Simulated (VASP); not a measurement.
# CdS: supercell bands unfolded

CdS, Fm-3m (no. 225), 16 atoms in the cell. PBE, bands of a supercell unfolded onto the primitive cell; PAW potentials Cd, S (PBE set).

## Input

INCAR.step1:
```
ALGO = Normal
EDIFF = 1E-6
ENCUT = 450
GGA = PE
ISMEAR = 0
KPAR = 2
LASPH = True
LCHARG = False
LREAL = False
LWAVE = False
NBANDS = 16
NELM = 120
PREC = Accurate
SIGMA = 0.02
```

INCAR.step2:
```
ALGO = Normal
EDIFF = 1E-6
ENCUT = 450
GGA = PE
ISMEAR = 0
LASPH = True
LCHARG = False
LREAL = Auto
LWAVE = True
NBANDS = 86
NCORE = 4
NELM = 120
PREC = Accurate
SIGMA = 0.02
```

INCAR.step3, as INCAR.step2 but for:
```
- LWAVE = True
- NCORE = 4
- NELM = 120
+ ISTART = 1
+ LKPROJ = True
+ LWAVE = False
+ NELM = 3
+ NPAR = 1
```

KPOINTS.step1:
```
k-points
0
Gamma
  6 6 6
```

KPOINTS.step2:
```
k-points
0
Gamma
  3 3 3
```

POSCAR.prim:
```
CdS
1.0
    0.0000000000      2.7532440000      2.7532440000
    2.7532440000      0.0000000000      2.7532440000
    2.7532440000      2.7532440000      0.0000000000
Cd S
1 1
Direct
    0.0000000000      0.0000000000      0.0000000000
    0.5000000000      0.5000000000      0.5000000000
```

POSCAR.step1:
```
CdS
1.0
    0.0000000000      2.7532440000      2.7532440000
    2.7532440000      0.0000000000      2.7532440000
    2.7532440000      2.7532440000      0.0000000000
Cd S
1 1
Direct
    0.0000000000      0.0000000000      0.0000000000
    0.5000000000      0.5000000000      0.5000000000
```

POSCAR.step2:
```
CdS
1.0
    0.0000000000      5.5064880000      5.5064880000
    5.5064880000      0.0000000000      5.5064880000
    5.5064880000      5.5064880000      0.0000000000
Cd S
8 8
Direct
    0.0000000000      0.0000000000      0.0000000000
    0.0000000000      0.0000000000      0.5000000000
    0.0000000000      0.5000000000      0.0000000000
    0.0000000000      0.5000000000      0.5000000000
    0.5000000000      0.0000000000      0.0000000000
    0.5000000000      0.0000000000      0.5000000000
    0.5000000000      0.5000000000      0.0000000000
    0.5000000000      0.5000000000      0.5000000000
    0.2500000000      0.2500000000      0.2500000000
    0.2500000000      0.2500000000      0.7500000000
    0.2500000000      0.7500000000      0.2500000000
    0.2500000000      0.7500000000      0.7500000000
    0.7500000000      0.2500000000      0.2500000000
    0.7500000000      0.2500000000      0.7500000000
    0.7500000000      0.7500000000      0.2500000000
    0.7500000000      0.7500000000      0.7500000000
```

Commands (each step's output is kept before the next begins):
```
cat potpaw_PBE.64/Cd/POTCAR potpaw_PBE.64/S/POTCAR > POTCAR
cp INCAR.step1 INCAR
cp KPOINTS.step1 KPOINTS
cp POSCAR.step1 POSCAR
mpirun -np 4 vasp_std > vasp.out
rm WAVECAR CHG
cp INCAR.step2 INCAR
cp KPOINTS.step2 KPOINTS
cp POSCAR.step2 POSCAR
mpirun -np 4 vasp_std > vasp.out
cp INCAR.step3 INCAR
mpirun -np 1 vasp_std > vasp.out
```

## Result

- Gap after unfolding (eV): 0.25
- Smallest direct gap after unfolding (eV): 1.53
- Mean change of the direct gaps against the primitive cell (eV): 0.000

Levels next to the gap by k point of the primitive cell, with the weight of each level there (of the pseudo-orbitals, which aren't normalised, so it needn't be 1 for a state of one k point):

| k point | Highest filled (eV) | Weight | Lowest empty (eV) | Weight | Gap there in the primitive cell (eV) |
|---|---|---|---|---|---|
| (0, 0, 0) | 2.02 | 1.05 | 3.55 | 1.25 | 1.53 |
| (-0.5, -0.5, 0) | 0.67 | 1.04 | 2.97 | 1.14 | 2.30 |
| (0.167, 0, 0) | 2.18 | 1.03 | 5.19 | 1.18 | 3.01 |
| (-0.333, -0.5, 0) | 1.10 | 1.02 | 4.29 | 1.11 |  |
| (-0.333, -0.333, 0) | 1.03 | 1.04 | 4.37 | 1.11 |  |
| (-0.5, 0, 0) | 2.72 | 0.97 | 6.25 | 1.07 | 3.53 |
| (0.333, -0.333, 0) | 1.82 | 0.99 | 5.57 | 1.08 |  |
| (-0.333, 0, 0) | 2.52 | 0.99 | 6.31 | 1.10 |  |
| (-0.167, 0.167, 0) | 2.66 | 1.00 | 6.59 | 1.15 | 3.93 |
| (0.167, 0.167, 0) | 1.71 | 1.04 | 5.72 | 1.15 | 4.01 |
| (0.333, 0.167, -0.5) | 1.68 | 0.99 | 5.93 | 1.10 |  |
| (0.167, -0.5, 0) | 2.09 | 0.99 | 6.38 | 1.08 |  |
| (0.333, 0.167, 0) | 1.86 | 1.00 | 6.25 | 1.11 | 4.39 |
| (-0.333, 0.167, 0) | 2.62 | 0.97 | 7.21 | 1.05 | 4.59 |
| (-0.333, 0.167, -0.5) | 0.13 | 1.02 | 5.08 | 1.10 |  |
| (-0.167, 0.167, -0.5) | 1.16 | 1.00 | 6.27 | 1.09 |  |

Limits: this is another structure than the stable one of the compound; spin-orbit coupling is left out, which changes bands, gaps and masses where heavy elements take part.

VASP 6.6.1 took 140 s on 4 cores (Intel Xeon Platinum 8375C @ 2.90GHz (Ice Lake)), a shared host.
